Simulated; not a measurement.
Sr3ZnPtO6 — ⁸⁷Sr NMR of the central transition

Cell: a diffraction structure from the COD, relaxed with PBE at fixed cell and then changed (all 2 Mg of one site replaced by Zn, ions relaxed).

Space group R-3c:H (No. 167); a = 9.6432, c = 11.1112 Å, γ = 120.00°.

| site | Wyckoff | site symmetry | x | y | z |
| --- | --- | --- | --- | --- | --- |
| Sr | 18e | .2 | 0.0317 | 0.3333 | 0.5833 |
| Zn | 6a | 32 | 0.0000 | 0.0000 | 0.2500 |
| Pt | 6b | -3. | 0.0000 | 0.0000 | 0.0000 |
| O | 36f | 1 | 0.8414 | 0.3548 | 0.4473 |

One atom of each set is listed; the run and its k-mesh use a cell of 22 atoms with edges of 6.69, 6.69, 6.69 Å.

Method: Kohn–Sham DFT, PBE, plane waves and PAW, scalar-relativistic, 420 eV cutoff, Γ-centred 3×3×3 k-points, Fermi–Dirac smearing 0.02 eV.

⁸⁷Sr has I = 9/2 and Q = 305.0 mb (Pyykkö 2018); at 11.7 T its Larmor frequency is ν₀ = 21.7 MHz. Only the quadrupole interaction is simulated: positions count from each site's isotropic chemical shift, and shift anisotropy, dipolar and J coupling are left out.

Simulated pattern of one Sr site (static powder, Gaussian broadening 20 kHz):

| offset (kHz) | height |
| --- | --- |
| -224.3 | 1 |
| -215.3 | 5 |
| -206.2 | 20 |
| -197.2 | 40 |
| -188.2 | 51 |
| -179.2 | 55 |
| -170.2 | 58 |
| -161.1 | 61 |
| -152.1 | 65 |
| -143.1 | 70 |
| -134.1 | 79 |
| -125.1 | 91 |
| -116.0 | 100 |
| -107.0 | 94 |
| -98.0 | 82 |
| -89.0 | 73 |
| -80.0 | 68 |
| -70.9 | 65 |
| -61.9 | 62 |
| -52.9 | 60 |
| -43.9 | 59 |
| -34.9 | 58 |
| -25.8 | 58 |
| -16.8 | 58 |
| -7.8 | 57 |
| 1.2 | 53 |
| 10.2 | 49 |
| 19.3 | 48 |
| 28.3 | 51 |
| 37.3 | 55 |
| 46.3 | 61 |
| 55.3 | 71 |
| 64.4 | 88 |
| 73.4 | 95 |
| 82.4 | 80 |
| 91.4 | 60 |
| 100.5 | 42 |
| 109.5 | 20 |
| 118.5 | 5 |
| 127.5 | 1 |

(1) Which |C_Q| and η does the pattern imply?

Answers

(1) The pattern spans 311 kHz before broadening and its centre of gravity is at -49.1 kHz, which fixes P_Q; the places of the horns and steps fix η. That gives P_Q = 27.7 MHz, |C_Q| = 27.3 MHz and η = 0.28. The sign of C_Q can't be read from the pattern.

At this cell the principal stresses reach 6 GPa in size with PBE, which can matter for small gradients. Without spin–orbit coupling (the program notes it for Sr) the gradients can shift by some per cent, and by up to a factor of two, as the program warns.

The relaxation (3 steps) took 51 s of wall time (51 s of CPU time) and 0.71 GiB at its peak, on 1 thread of Arm Neoverse V1 (aarch64; 8 cores open to the job, memory cap 3.0 GiB, no GPU), a shared host with a load of 0.3 a core.
